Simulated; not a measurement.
Orderings of Zn₃CdS₄ on the zinc blende lattice

All numbers below come from DFT PBE, scalar-relativistic, plane waves, PAW. All cells share a 420 eV cutoff and Γ-centred k meshes spaced about 0.3 Å⁻¹ or finer (0.25 for metals, 2π included). No spin polarisation.

All energies are static (0 K, no zero-point motion). Each row is a relaxed arrangement of Zn and Cd on shared sites of the zinc blende type. The column n gives the unlike atoms among the 12 nearest shared sites, averaged over those sites; energies count from the lowest row.

```tsv
row	space group	source	atoms	n (of 12)	V (Å³/atom)	gap on mesh (eV)	ΔE (meV/atom)
1	P-4m2 (No. 115)	invented	8	4.00	21.51	1.63	2.5
2	I-42m (No. 121)	invented	8	6.00	21.51	1.68	0.0
3	P-43m (No. 215)	invented	8	6.00	21.53	1.68	?
```

The cell of row 3:

Space group P-43m (No. 215). a = 5.564 Å, b = 5.564 Å, c = 5.564 Å, α = 90.00°, β = 90.00°, γ = 90.00°
```tsv
atom	site	symmetry	x	y	z
Zn	3c	-42.m	0.5000	0.0000	0.5000
Cd	1a	-43m	0.0000	0.0000	0.0000
S	4e	.3m	0.7378	0.2622	0.7378
```

**Question.** Estimate the missing energy, and say where the row ranks.

**Answer.** 5.9 meV/atom, above row 1, the highest. The count n alone doesn't order these rows. Rows 2 and 3 share n and still differ by 5.9 meV/atom, so farther pairs, strain or a change of electronic state count too. Row 3: Zn has 4 S at 2.37 Å; Cd has 4 S at 2.53 Å; around S lie 3 Zn at 2.37 Å and 1 Cd at 2.53 Å.

Kohn–Sham gaps at this level usually fall short of measured ones. The lowest form computed is outside the table: Pmn2_1, 1 meV/atom below the lowest row. Only small cells were tried; in real samples the shared sites are often disordered. Some structure types and database cells were kept out of the candidates from the start, so a known form may be missing.

Timing: 10 of the runs behind this (PBE cell relaxation; inputs of 8 to 16 atoms) needed 10 s to 6.3 min of wall time each (median 49 s), on one thread of Intel Xeon Platinum 8259CL (Skylake/Cascade Lake). Launch command: `dft run input.yaml --threads 1 --pin off --max-ram 2560MiB --backend cpu --events-out ev --progress --plain --runs-dir out`. The hosts were shared with other jobs. The program was a development build.
